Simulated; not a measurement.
Elements on the sites of an ideal wurtzite lattice, at a guessed lattice constant:

```
CELL_PARAMETERS angstrom
4.55199 2.62809 0.00000
0.00000 5.25618 4.91615
4.55199 -2.62809 4.91615
ATOMIC_POSITIONS crystal
Be 0.08333 0.25000 0.25000
O 0.97767 0.35567 0.02233
O 0.97767 0.68900 0.68900
O 0.97767 0.02233 0.35567
O 0.47767 0.52233 0.85567
O 0.47767 0.85567 0.52233
O 0.47767 0.18900 0.18900
O 0.89433 0.43900 0.43900
O 0.89433 0.77233 0.10567
O 0.89433 0.10567 0.77233
O 0.39433 0.60567 0.27233
O 0.39433 0.93900 0.93900
O 0.39433 0.27233 0.60567
Zn 0.16667 0.16667 0.83333
Zn 0.16667 0.50000 0.50000
Zn 0.16667 0.83333 0.16667
Zn 0.66667 0.33333 0.66667
Zn 0.66667 0.66667 0.33333
Zn 0.66667 0.00000 0.00000
Zn 0.08333 0.58333 0.91667
Zn 0.08333 0.91667 0.58333
Zn 0.58333 0.41667 0.08333
Zn 0.58333 0.75000 0.75000
Zn 0.58333 0.08333 0.41667
```

Cell and atoms were relaxed without symmetry on coarser meshes and computed once more. Method: DFT PBE, scalar-relativistic, plane waves, PAW.

Settings: cutoff 420 eV, Γ-centred mesh 5×3×3 on the computed 24-atom cell, Gaussian smearing of 0.02 eV; no spin polarisation.

The relaxation ran on 2×2×2 (shifted) and then 4×3×3 k points with a smearing of 0.1 eV, from sites shaken by 0.02 Å.

Problem. What does the relaxation give?

Solution. A volume of 11.77 Å³/atom and a gap on the mesh of 1.00 eV. It lies 1.51 eV/atom below the elements' standard states (static lattices, no corrections for gases). The atoms leave their sites by 0.12 Å (root mean square) and 0.28 Å at most, and the cell stretches by up to 0.2 % at fixed volume.

```yaml
crystal:
  lattice:
    - [4.83131, 2.78934, -0.00091]
    - [-0.00839, 5.59150, 5.22502]
    - [4.83823, -2.80302, 5.22503]
  atoms:
    - { symbol: Be, position: [0.07865, 0.25257, 0.25169] }
    - { symbol: O, position: [0.98245, 0.34498, 0.05555] }
    - { symbol: O, position: [0.98739, 0.68685, 0.68591] }
    - { symbol: O, position: [0.98245, 0.05643, 0.34406] }
    - { symbol: O, position: [0.49104, 0.51568, 0.85215] }
    - { symbol: O, position: [0.49107, 0.85307, 0.51475] }
    - { symbol: O, position: [0.42249, 0.19883, 0.19791] }
    - { symbol: O, position: [0.91841, 0.41469, 0.41377] }
    - { symbol: O, position: [0.89585, 0.77728, 0.10470] }
    - { symbol: O, position: [0.89589, 0.10556, 0.77639] }
    - { symbol: O, position: [0.38894, 0.61042, 0.27127] }
    - { symbol: O, position: [0.39727, 0.93719, 0.93629] }
    - { symbol: O, position: [0.38897, 0.27218, 0.60949] }
    - { symbol: Zn, position: [0.16223, 0.17158, 0.84487] }
    - { symbol: Zn, position: [0.16322, 0.49551, 0.49461] }
    - { symbol: Zn, position: [0.16223, 0.84578, 0.17067] }
    - { symbol: Zn, position: [0.67867, 0.32946, 0.65557] }
    - { symbol: Zn, position: [0.67866, 0.65646, 0.32857] }
    - { symbol: Zn, position: [0.65545, 0.00681, 0.00591] }
    - { symbol: Zn, position: [0.08876, 0.57728, 0.92110] }
    - { symbol: Zn, position: [0.08877, 0.92202, 0.57636] }
    - { symbol: Zn, position: [0.58131, 0.41074, 0.08883] }
    - { symbol: Zn, position: [0.58753, 0.74927, 0.74836] }
    - { symbol: Zn, position: [0.58132, 0.08975, 0.40983] }
```

The gap is read on a mesh, which can miss the band edges, so it can be too wide.

Cost: 2 runs of about 5.8 core-minutes in all (earlier runs that led there not counted), on Arm Neoverse V2 (shared hosts).